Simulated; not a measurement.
# Structure search for Zr3H

These are results of an electronic-structure code, DFT PBE, scalar-relativistic, plane waves, PAW, not measurements. All cells share a 420 eV cutoff and Γ-centred k meshes spaced at most about 0.3 Å⁻¹ (about 0.25 or finer for metals, 2π included). No spin polarisation.

Energies over the elements count from the elements' standard structures at the same level (H₂ as a molecule), with no fitted energy shifts.

These are static total energies at zero pressure. Only the structures computed here compete, so a lower one can exist. The k mesh leaves some 4 meV/atom of noise in the energy of each metallic cell. With hydrogen, zero-point motion can shift formation energies by some tens of meV/atom.

Invented guesses were relaxed alike, and ends that match in structure were merged. ΔE counts from the first row. Coordination counts Zr atoms around H (those within 1.25 times the shortest such distance or 1.15 times the sum of covalent radii, 1.27 where that leaves under three; the shortest distance is added where it exceeds 1.18 times the sum of covalent radii; a slash parts the counts of unlike sites). The ends were matched against large subsets of the Crystallography Open Database and the Materials Project, so a missing match doesn't prove that a structure is unreported.

```csv
#,reached from,type and space group,atoms,Å³/atom,coordination,ΔE (meV/atom),gap on mesh (eV),in databases
1,"a relaxed cell, shaken at random and relaxed again",Cmc2_1 (No. 36),8,18.3,H 4,0,0.00,no match
2,a cell proposed by chemical analogy,P3m1 (No. 156),4,18.4,H 4,7,0.00,no match
3,"a relaxed cell, shaken at random and relaxed again",Pm (No. 6),8,18.1,H 4/6,8,0.00,no match
4,a cell proposed by chemical analogy,P6_3mc (No. 186),8,18.4,H 4,13,0.00,no match
5,"a relaxed cell, shaken at random and relaxed again",C2 (No. 5),8,17.9,H 5,23,0.00,no match
6,a cell proposed by chemical analogy,P6_322 (No. 182),8,17.9,H 6,37,0.00,no match
7,Cs3O type (P6_3/mcm),P6_3/mcm (No. 193),8,17.9,H 6,39,0.00,no match
8,Co3H type (P6_3/mmc),P6_3/mmc (No. 194),8,17.8,H 6,39,0.00,no match
9,random cell,P3m1 (No. 156),4,18.0,H 6,82,0.00,no match
10,a cell proposed by chemical analogy,Cmcm (No. 63),8,17.7,H 6,106,0.00,no match
11,SmTm3 type (P6_3/mmc),P6_3/mmc (No. 194),8,19.7,H 6,456,0.00,no match
12,Nb3Rh type (Pm-3n),"A15, Pm-3n (No. 223)",8,19.3,H 12 from 3.0 Å,813,0.00,no match
13,Mg3Sn type (Pm-3m),"Cu3Au (L1_2), Pm-3m (No. 221)",4,19.1,H 12 from 3.0 Å,820,0.00,no match
14,random cell,Im-3m (No. 229),4,19.5,H 6,834,0.00,no match
15,random cell,P6/mmm (No. 191),4,20.8,H 6,1046,0.00,no match
```

The lowest: Space group Cmc2_1 (No. 36), orthorhombic, a = 3.346 Å, b = 5.486 Å, c = 15.936 Å. Zr on its first site has 1 H at 2.07 Å, 11 Zr at 3.13–3.35 Å, 2 H at 3.34 Å and 1 Zr at 3.79 Å; Zr on its second site has 3 H at 2.05–2.08 Å, 11 Zr at 3.19–3.35 Å, 1 H at 3.68 Å and 1 Zr at 3.79 Å; Zr on its third site is surrounded by 12 Zr at 3.13–3.35 Å and 1 H at 3.45 Å; around H lie 4 Zr at 2.05–2.08 Å, 6 H at 3.21–3.35 Å and 3 Zr at 3.34–3.45 Å. Its energy over the elements is −0.14 eV/atom. Whether it is stable depends on the other phases of the system, which aren't compared here. An observed structure of this formula, if there is one, may be missing.

```xyz
8
Lattice="1.6729 -2.7430 0.0000 1.6729 2.7430 0.0000 0.0000 0.0000 15.9358" Properties=species:S:1:pos:R:3 pbc="T T T"
Zr    1.6729    1.2841   15.8733
Zr    1.6729   -1.2562    2.7520
Zr    1.6729    0.7268    5.3599
Zr    1.6729   -1.2841    7.9055
Zr    1.6729    1.2562   10.7199
Zr    1.6729   -0.7268   13.3278
H     1.6729    0.6509    1.9099
H     1.6729   -0.6509    9.8778
```

The second: Space group P3m1 (No. 156), trigonal, a = 3.257 Å, c = 8.023 Å. Zr on its first site has 1 H at 2.04 Å and 12 Zr at 3.19–3.43 Å; Zr on its second site is surrounded by 3 H at 2.05 Å and 12 Zr at 3.19–3.43 Å; Zr on its third site is surrounded by 12 Zr at 3.19–3.26 Å; H has 4 Zr at 2.04–2.05 Å. Counting Zr atoms around H, the first and the second both have H 4. Cells relaxed within their symmetry can be saddle points.

```yaml
crystal:
  lattice:
    - [3.25742, 0.00000, 0.00000]
    - [-1.62871, 2.82101, 0.00000]
    - [0.00000, 0.00000, 8.02322]
  atoms:
    - { symbol: Zr, position: [0.00000, 0.00000, 0.99003] }
    - { symbol: Zr, position: [0.33333, 0.66667, 0.34703] }
    - { symbol: Zr, position: [0.66667, 0.33333, 0.66846] }
    - { symbol: H, position: [0.00000, 0.00000, 0.24448] }
```

Some structure types and database cells were kept out of the candidates from the start, so a known form may be missing.
